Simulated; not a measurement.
A 12-atom cell of Hf3SiO8 built on the anatase structure (relaxed group Cm), relaxed with r2SCAN. Space group Cm (No. 8), monoclinic; conventional cell a = 10.837 Å, b = 3.919 Å, c = 7.636 Å, β = 110.7°, 12.64 Å³ an atom. Hf has 6 O at 2.01–2.46 Å; Hf has 6 O at 2.01–2.17 Å; O has 3 Hf at 2.02–2.10 Å; O has 1 Si at 1.75 Å and 2 Hf at 2.01–2.46 Å; O has 3 Hf at 2.01–2.08 Å; O has 3 Hf at 2.02–2.11 Å; Hf has 6 O at 2.02–2.11 Å; Si has 6 O at 1.75–1.99 Å (further sites aren't listed).

```cif
data_structure
_symmetry_space_group_name_H-M 'P 1'
_symmetry_Int_Tables_number 1
_cell_length_a 5.7617
_cell_length_b 5.7617
_cell_length_c 7.6364
_cell_angle_alpha 109.389
_cell_angle_beta 109.389
_cell_angle_gamma 39.761
_cell_volume 151.70
loop_
_atom_site_label
_atom_site_type_symbol
_atom_site_fract_x
_atom_site_fract_y
_atom_site_fract_z
_atom_site_occupancy
Hf1 Hf 0.97826 0.97826 0.98682 1
Hf2 Hf 0.25760 0.25760 0.36950 1
O1 O 0.46433 0.46433 0.47587 1
O2 O 0.22065 0.22065 0.09173 1
O3 O 0.05242 0.05242 0.26809 1
O4 O 0.80356 0.80356 0.41259 1
Hf3 Hf 0.01125 0.01125 0.50840 1
Si1 Si 0.24082 0.24082 0.87419 1
O5 O 0.41625 0.41625 0.95605 1
O6 O 0.21770 0.21770 0.62930 1
O7 O 0.06345 0.06345 0.79020 1
O8 O 0.77370 0.77370 0.88728 1
```

4 runs of a PAW code on this cell differ in the functional (and in the settings that go with it). Levels are in eV from each run's valence top; v1 is the last filled band, c1 the first empty one.

Run A, mean stress 0.0 GPa (compression positive):
```tsv
point	v5	v3	v1	c1	c2	c3
Γ	-1.38	-0.98	-0.61	5.68	6.07	6.88
C	-1.72	-1.24	-0.06	5.88	6.37	6.90
Y₂	-1.63	-1.13	-0.44	5.94	6.17	6.56
M₂	-1.31	-0.89	-0.64	6.28	6.29	6.32
D	-1.39	-1.02	-0.01	5.93	6.48	6.88
A	-1.39	-0.92	-0.63	6.24	6.56	6.60
```

Run B, mean stress 0.0 GPa (compression positive):
```tsv
point	v5	v3	v1	c1	c2	c3
Γ	-1.38	-0.98	-0.61	6.45	6.82	7.66
C	-1.72	-1.24	-0.06	6.65	7.15	7.67
Y₂	-1.64	-1.13	-0.44	6.71	6.94	7.33
M₂	-1.31	-0.89	-0.65	7.06	7.06	7.10
D	-1.39	-1.02	-0.01	6.71	7.26	7.66
A	-1.39	-0.92	-0.63	7.02	7.34	7.37
```

Run C, mean stress +5.1 GPa (compression positive):
```tsv
point	v5	v3	v1	c1	c2	c3
Γ	-1.29	-0.94	-0.56	4.01	4.44	5.16
C	-1.63	-1.18	-0.08	4.23	4.67	5.18
Y₂	-1.54	-1.07	-0.41	4.24	4.50	4.87
M₂	-1.23	-0.83	-0.60	4.60	4.60	4.63
D	-1.34	-0.96	-0.01	4.26	4.78	5.18
A	-1.30	-0.94	-0.58	4.58	4.85	4.87
```

Run D, mean stress 0.0 GPa (compression positive):
```tsv
point	v5	v3	v1	c1	c2	c3
Γ	-1.34	-0.97	-0.58	4.54	4.99	5.67
C	-1.67	-1.21	-0.07	4.72	5.17	5.69
Y₂	-1.59	-1.11	-0.43	4.76	5.01	5.38
M₂	-1.27	-0.87	-0.62	5.11	5.15	5.15
D	-1.38	-0.99	-0.01	4.75	5.30	5.68
A	-1.35	-0.95	-0.60	5.08	5.37	5.45
```

**Question.** Match the runs to PBE, r2SCAN, HSE06, PBE0.

**Answer.** A is HSE06, B is PBE0, C is PBE, D is r2SCAN. In order of the gap: PBE 4.01, r2SCAN 4.54, HSE06 5.68, PBE0 6.45 eV.

No spin polarisation. The prototype was imposed, so other structures may be more stable.

The runs are scalar-relativistic, without spin-orbit coupling.

The stress of a hybrid is loosely converged in these runs.

The meshes of the hybrids are coarse, so their gaps aren't converged to the digits shown.

Wall time of the runs with 12 atoms in the input: PBE band structure, 13 s; r2SCAN single point, 24 s; r2SCAN relaxation, 46 s; HSE06 single point, 80 s; PBE0 single point, 88 s; PBE relaxation, 1.9 min. They ran on one NVIDIA H100 GPU, with 2 threads of AMD EPYC 7R13 (Zen 3). This isn't a like-for-like benchmark. The hosts were shared, so the times are rough. The program was a development build.
